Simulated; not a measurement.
Mo, beta-Sn type: geometry optimisation

Method: DFT, PBEsol, plane waves (420 eV) with PAW, scalar-relativistic. (PAW data from PBE, frozen cores regenerated.)

k-point mesh 13×13×9, Fermi-Dirac smearing 0.1 eV, no spin polarisation. Cell and atoms relax.

Starting structure:

```xyz
2
Lattice="-2.4656 2.4656 1.3462 2.4656 -2.4656 1.3462 2.4656 2.4656 -1.3462" Properties=species:S:1:pos:R:3 pbc="T T T"
Mo    0.0000    0.0000    0.0000
Mo    0.0000    2.4656    0.6731
```

**Question.** What cell does the relaxation end in?

**Answer.** Fddd with a = 2.625 Å, b = 5.367 Å, c = 8.853 Å; 15.59 Å³ per atom against 16.37 at the start (-4.8 %).

The cell has left the beta-Sn structure type; it ends in Fddd.

**Question.** How much energy does the relaxation gain?

**Answer.** 636.2 meV per atom.

Path of the relaxation (the plane waves are chosen anew near the end, which can shift the energy a little):

```csv
step,E − E(final) (meV/atom),V (Å³/atom),P (GPa),max force (eV/Å)
0,636.21,16.367,-0.28,0.004
1,623.60,16.223,1.45,0.006
2,622.77,16.320,0.12,0.002
3,615.50,16.511,-2.46,0.002
4,574.63,16.626,-4.42,0.008
5,455.38,16.596,-5.76,0.016
6,273.39,16.368,-5.98,0.016
7,120.57,15.850,-1.62,0.019
8,26.76,15.533,0.27,0.013
9,22.30,15.512,-0.16,0.000
10,22.25,15.500,0.05,0.000
11,22.25,15.503,0.00,0.000
12,3.28,15.503,1.75,0.000
13,0.20,15.576,0.30,0.001
14,0.02,15.594,-0.08,0.001
15,0.01,15.589,0.01,0.000
16,0.00,15.589,0.01,0.000
```

The k-point mesh keeps fewer symmetry operations than the starting structure has, so the cell can leave it.

Cost: the PBEsol relaxation behind this (2 atoms in its input) needed 1.9 min on 2 threads of Intel Xeon Platinum 8259CL (Skylake/Cascade Lake). The host was shared, so the time is rough. The program was a development build.
